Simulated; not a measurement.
KBr from its elements: all-electron against pseudopotential results

```yaml
crystal:
  lattice:
    - [3.97580, 0.00000, 0.00000]
    - [0.00000, 3.97580, 0.00000]
    - [0.00000, 0.00000, 3.97580]
  atoms:
    - { symbol: K, position: [0.00000, 0.00000, 0.00000] }
    - { symbol: Br, position: [0.50000, 0.50000, 0.50000] }
```

The cell comes from a relaxation on PAW files under the same functional, begun from a database entry that needn't be the ground state.

Computed with an electronic-structure code; functional r²SCAN, scalar-relativistic. Settings: a Γ-centred 7×7×7 k mesh, Fermi–Dirac smearing of 0.02 eV, no spin polarisation. Methods: LAPW: all electrons, basis error target 0.5 meV/atom; PAW: frozen-core files, cutoff 500 eV; crystal datasets: all electrons, by PAW datasets that the program makes for each cell.

The elements are taken as Br solid Br2, K bcc, each relaxed on PAW files under the same functional and computed by the same method as the compound; zero-point and thermal terms are left out. The functional lacks long-range dispersion, which matters for the layered or molecular reference states.

The PAW files were made under PBE.

Problem. What is the formation energy by LAPW, and how far do the other methods lie from it?

Solution. -1.935 eV/atom; PAW -0.1 meV/atom; crystal datasets +0.1 meV/atom. The compound is bound against these elements; other compounds of the system weren't compared.

Problem. Give the LAPW value for one formula unit in kJ/mol.

Solution. -1.935 eV/atom × 2 atoms × 96.485 kJ/(mol·eV) = -373.4 kJ/mol, at zero temperature and without zero-point motion.

Timing: 3 timed runs behind this (inputs of 2 atoms) needed 2.7 to 9.8 s of wall time each, on one thread of AMD EPYC 7R43 (Zen 3). Launch command: `dft run input.yaml --threads 1 --pin off --max-ram 2048MiB --backend cpu --events-out ev --progress --plain --runs-dir out`. The hosts were shared, so the times are rough. The program was a development build.
